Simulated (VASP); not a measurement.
## VASP 6.6.1, PBE single-point calculation, K$_{2}$S (strained antifluorite)

INCAR

```
LREAL = .FALSE.
LWAVE = .FALSE.
LELF = .TRUE.
NSW = 0
LCHARG = .TRUE.
EDIFF = 1E-7
NBANDS = 19
ISMEAR = -1
GGA = PE
SIGMA = 0.02
ENCUT = 520
NELM = 120
IBRION = -1
LASPH = .TRUE.
PREC = Accurate
ISIF = 2
```

KPOINTS

```
KPOINTS created by Atomic Simulation Environment
0
Gamma
6 6 6
0 0 0
```

KPOINTS_OPT

```
special points
7
Reciprocal
0.0000000000 0.0000000000 0.0000000000 1
0.5000000000 0.0000000000 0.5000000000 1
0.6250000000 0.2500000000 0.6250000000 1
0.3750000000 0.3750000000 0.7500000000 1
0.5000000000 0.5000000000 0.5000000000 1
0.5000000000 0.2500000000 0.7500000000 1
0.5000000000 0.5000000000 0.0000000000 1
```

POSCAR

```
S  K
 1.0000000000000000
     0.0000000000000000    3.6657292831000001    3.7304555175999998
     3.6657292831000001    0.0000000000000000    3.7304555175999998
     3.6657292831000001    3.6657292831000001    0.0000000000000000
 S   K
   1   2
Cartesian
  0.0000000000000000  0.0000000000000000  0.0000000000000000
  1.8328646415500001  1.8328646415500001  1.8652277587999997
  5.4985939246500015  5.4985939246500015  5.5956832764000000
```

VASP ran with the recommended PBE PAW datasets (24 valence electrons in the cell).

Command

```
mpirun -np 1 vasp_std
```

OSZICAR

```
N       E                     dE             d eps       ncg     rms          rms(c)
DAV:   1     0.157951142762E+03    0.15795E+03   -0.10849E+04  1140   0.108E+03
DAV:   2     0.178492403094E+01   -0.15617E+03   -0.15126E+03  1291   0.306E+02
DAV:   3    -0.105426975151E+02   -0.12328E+02   -0.12286E+02  2010   0.664E+01
DAV:   4    -0.108367590010E+02   -0.29406E+00   -0.29388E+00  1645   0.977E+00
DAV:   5    -0.108496960751E+02   -0.12937E-01   -0.12936E-01  1814   0.137E+00    0.534E+00
DAV:   6    -0.947495816331E+01    0.13747E+01   -0.36749E+00  1542   0.738E+00    0.486E+00
DAV:   7    -0.939198719558E+01    0.82971E-01   -0.98782E-01  1498   0.321E+00    0.356E+00
DAV:   8    -0.942259988985E+01   -0.30613E-01   -0.29465E-01  1269   0.209E+00    0.112E+00
DAV:   9    -0.940438241593E+01    0.18217E-01   -0.10323E-01  1292   0.929E-01    0.550E-01
DAV:  10    -0.941067698278E+01   -0.62946E-02   -0.12859E-02  1284   0.424E-01    0.175E-01
DAV:  11    -0.940989332817E+01    0.78365E-03   -0.63046E-03  1339   0.248E-01    0.114E-01
DAV:  12    -0.941015028816E+01   -0.25696E-03   -0.22039E-03  1303   0.136E-01    0.118E-01
DAV:  13    -0.941016054928E+01   -0.10261E-04   -0.81269E-04  1298   0.928E-02    0.219E-02
DAV:  14    -0.941016329246E+01   -0.27432E-05   -0.29084E-05  1422   0.255E-02    0.137E-02
DAV:  15    -0.941016358332E+01   -0.29086E-06   -0.46633E-06  1303   0.709E-03    0.574E-03
DAV:  16    -0.941016381153E+01   -0.22821E-06   -0.37863E-07  1372   0.253E-03    0.215E-03
DAV:  17    -0.941016383804E+01   -0.26513E-07   -0.63154E-07  1062   0.267E-03
   1 F= -.94101638E+01 E0= -.94101638E+01  d E =-.662560E-12
       N       E                     dE             ncg
DAV:   1     0.208917693290E+03   -0.47438E+04      266
DAV:   2    -0.877199620935E+03   -0.10861E+04      287
DAV:   3    -0.962346301193E+03   -0.85147E+02      476
DAV:   4    -0.965025267623E+03   -0.26790E+01      380
DAV:   5    -0.965153329137E+03   -0.12806E+00      438
DAV:   6    -0.965154171728E+03   -0.84259E-03      380
DAV:   7    -0.965154191700E+03   -0.19972E-04      452
DAV:   8    -0.965154192020E+03   -0.32042E-06      412
DAV:   9    -0.965154192029E+03   -0.82186E-08      340
```

From OUTCAR

```
k-points           NKPTS =     30   k-points in BZ     NKDIM =     30   number of bands    NBANDS=     19

   NELECT =      24.0000    total number of electrons

   dimension x,y,z NGX =    40 NGY =   40 NGZ =   40
   dimension x,y,z NGXF=    80 NGYF=   80 NGZF=   80

  energy-cutoff  :      520.00
  volume of cell :      100.26
      direct lattice vectors                 reciprocal lattice vectors
     0.000000000  3.665729283  3.730455518    -0.136398507  0.136398507  0.134031889
     3.665729283  0.000000000  3.730455518     0.136398507 -0.136398507  0.134031889
     3.665729283  3.665729283  0.000000000     0.136398507  0.136398507 -0.134031889

 k-points in reciprocal lattice and weights: KPOINTS created by Atomic Simulation Env
   0.00000000  0.00000000  0.00000000       0.005
   0.16666667  0.00000000  0.00000000       0.037
   0.33333333 -0.00000000  0.00000000       0.037
   0.50000000  0.00000000  0.00000000       0.019
   0.16666667  0.16666667  0.00000000       0.009
   0.33333333  0.16666667  0.00000000       0.037
   0.50000000  0.16666667  0.00000000       0.037
  -0.33333333  0.16666667  0.00000000       0.037
   ...

 E-fermi :   0.2250

 k-point     1 :       0.0000    0.0000    0.0000
  band No.  band energies     occupation
      1     -29.5038      2.00000
      2     -29.4170      2.00000
      3     -13.1158      2.00000
      4     -13.1158      2.00000
      5     -13.0740      2.00000
      6     -12.8638      2.00000
      7     -12.8517      2.00000
      8     -12.8517      2.00000
      9      -9.9297      2.00000
     10      -0.5233      2.00000
     11      -0.5052      2.00000
     12      -0.5052      2.00000
     13       2.1063      0.00000
     14       5.1273      0.00000
     15       5.1945      0.00000
     16       7.0783      0.00000
     17       7.2740      0.00000
     18       7.2740      0.00000
     19       8.1380      0.00000

 k-point     2 :       0.1667    0.0000    0.0000
  band No.  band energies     occupation
      1     -29.4977      2.00000
      2     -29.4226      2.00000
      3     -13.1064      2.00000
      4     -13.1002      2.00000
      5     -13.0644      2.00000
      6     -12.9011      2.00000
      7     -12.8766      2.00000
      8     -12.8715      2.00000
      9      -9.8739      2.00000
     10      -0.6852      2.00000
     11      -0.4854      2.00000
     12      -0.4702      2.00000
     13       2.6561      0.00000
     14       5.1706      0.00000
     15       5.2406      0.00000
     16       6.6358      0.00000
     17       7.3167      0.00000
     18       7.3898      0.00000
     19       7.6777      0.00000

 k-point     3 :       0.3333   -0.0000    0.0000
  band No.  band energies     occupation
      1     -29.4813      2.00000
      2     -29.4379      2.00000
      3     -13.0928      2.00000
      4     -13.0562      2.00000
      5     -13.0348      2.00000
      6     -12.9787      2.00000
      7     -12.9239      2.00000
      8     -12.9231      2.00000
      9      -9.7696      2.00000
     10      -0.8787      2.00000
     11      -0.4219      2.00000
     12      -0.3996      2.00000
     13       3.6767      0.00000
     14       5.3384      0.00000
     15       5.4184      0.00000
     16       5.6787      0.00000
     17       7.2364      0.00000
     18       7.3715      0.00000
     19       7.4071      0.00000

 k-point     4 :       0.5000    0.0000    0.0000
  band No.  band energies     occupation
      1     -29.4594      2.00000
      2     -29.4593      2.00000
      3     -13.0951      2.00000
      4     -13.0106      2.00000
      5     -12.9971      2.00000
      6     -12.9872      2.00000
      7     -12.9851      2.00000
      8     -12.9768      2.00000
      9      -9.7208      2.00000
     10      -0.9294      2.00000
     11      -0.3899      2.00000
     12      -0.3638      2.00000
     13       4.4365      0.00000
     14       4.7684      0.00000
     15       5.4904      0.00000
     16       5.5734      0.00000
     17       7.2901      0.00000
     18       7.3537      0.00000
     19       7.4690      0.00000

 k-point     5 :       0.1667    0.1667    0.0000
  band No.  band energies     occupation
      1     -29.4971      2.00000
      2     -29.4230      2.00000
      3     -13.1307      2.00000
      4     -13.1307      2.00000
      5     -13.0042      2.00000
      6     -12.9800      2.00000
      7     -12.8431      2.00000
      8     -12.8431      2.00000
      9      -9.8566      2.00000
     10      -0.7588      2.00000
     11      -0.4493      2.00000
     12      -0.4493      2.00000
     13       2.8097      0.00000
     14       4.8602      0.00000
     15       5.4003      0.00000
     16       7.0343      0.00000
     17       7.0599      0.00000
     18       7.1850      0.00000
     19       7.1850      0.00000

 k-point     6 :       0.3333    0.1667    0.0000
  band No.  band energies     occupation
      1     -29.4862      2.00000
      2     -29.4330      2.00000
      3     -13.1423      2.00000
      4     -13.1252      2.00000
      5     -13.0724      2.00000
      6     -12.9402      2.00000
      7     -12.8648      2.00000
      8     -12.8559      2.00000
      9      -9.7720      2.00000
     10      -0.8875      2.00000
     11      -0.4316      2.00000
     12      -0.3871      2.00000
     13       3.5464      0.00000
     14       4.7639      0.00000
     15       5.6241      0.00000
     16       6.2263      0.00000
     17       6.7761      0.00000
     18       7.1599      0.00000
     19       7.8835      0.00000

 k-point     7 :       0.5000    0.1667    0.0000
  band No.  band energies     occupation
      1     -29.4683      2.00000
      2     -29.4502      2.00000
      3     -13.1719      2.00000
      4     -13.0904      2.00000
      5     -13.0826      2.00000
      6     -12.9243      2.00000
      7     -12.9037      2.00000
      8     -12.8827      2.00000
      9      -9.7086      2.00000
     10      -0.8746      2.00000
     11      -0.4782      2.00000
     12      -0.3456      2.00000
     13       3.9320      0.00000
     14       5.0337      0.00000
     15       5.6884      0.00000
     16       5.7988      0.00000
     17       6.9323      0.00000
     18       7.0546      0.00000
     19       7.8082      0.00000

 k-point     8 :      -0.3333    0.1667    0.0000
  band No.  band energies     occupation
      1     -29.4703      2.00000
      2     -29.4484      2.00000
      3     -13.1619      2.00000
      4     -13.0601      2.00000
      5     -13.0124      2.00000
      6     -12.9923      2.00000
      7     -12.9717      2.00000
      8     -12.8467      2.00000
      9      -9.7242      2.00000
     10      -0.8456      2.00000
     11      -0.4989      2.00000
     12      -0.3666      2.00000
     13       3.9359      0.00000
     14       5.0715      0.00000
     15       5.5570      0.00000
     16       5.9473      0.00000
     17       6.9492      0.00000
     18       6.9817      0.00000
     19       7.5389      0.00000

 k-point     9 :      -0.1667    0.1667    0.0000
  band No.  band energies     occupation
      1     -29.4878      2.00000
      2     -29.4318      2.00000
      3     -13.1170      2.00000
      4     -13.0574      2.00000
      5     -13.0427      2.00000
      6     -12.9841      2.00000
      7     -12.9341      2.00000
      8     -12.8435      2.00000
      9      -9.8049      2.00000
     10      -0.8068      2.00000
     11      -0.4723      2.00000
     12      -0.4291      2.00000
     13       3.3279      0.00000
     14       5.1853      0.00000
     15       5.2635      0.00000
     16       6.5083      0.00000
     17       6.8986      0.00000
     18       7.2161      0.00000
     19       7.4284      0.00000

 k-point    10 :       0.3333    0.3333    0.0000
  band No.  band energies     occupation
      1     -29.4837      2.00000
      2     -29.4349      2.00000
      3     -13.1950      2.00000
      4     -13.1601      2.00000
      5     -13.1601      2.00000
      6     -12.8610      2.00000
      7     -12.8259      2.00000
      8     -12.8259      2.00000
      9      -9.7274      2.00000
     10      -1.0133      2.00000
     11      -0.3417      2.00000
     12      -0.3417      2.00000
     13       3.4842      0.00000
     14       4.9739      0.00000
     15       5.6024      0.00000
     16       5.9236      0.00000
     17       7.2153      0.00000
     18       7.2153      0.00000
     19       7.6493      0.00000

 ...

  Total        0.5528068      0.5528068      0.2902365      0.0000000      0.0000000      0.0000000
  in kB        8.8342834      8.8342834      4.6382052      0.0000000      0.0000000      0.0000000
  external PRESSURE =       7.4355907 kB  Pullay stress =       0.0000000 kB

 POSITION                                       TOTAL-FORCE (eV/Angst)
 -----------------------------------------------------------------------------------
      0.00000      0.00000      0.00000         0.000000     -0.000000     -0.000000
      1.83286      1.83286      1.86523        -0.000000      0.000000     -0.000000
      5.49859      5.49859      5.59568         0.000000      0.000000      0.000000
 -----------------------------------------------------------------------------------
    total drift:                               -0.000000     -0.000000      0.000000

  FREE ENERGIE OF THE ION-ELECTRON SYSTEM (eV)
  ---------------------------------------------------
  free  energy   TOTEN  =        -9.4101638380 eV

  energy  without entropy=       -9.4101638380  energy(sigma->0) =       -9.41016384
```

The gap between bands v and c is 2.40 eV, the least direct gap is 2.61 eV and the pressure is 0.7 GPa.

Band v is the last that the valence electrons fill when counted band by band, and c is the next.

The run took about 73 s on one core of a shared host (Intel Xeon Platinum 8488C) and held 0.26 GiB at most.
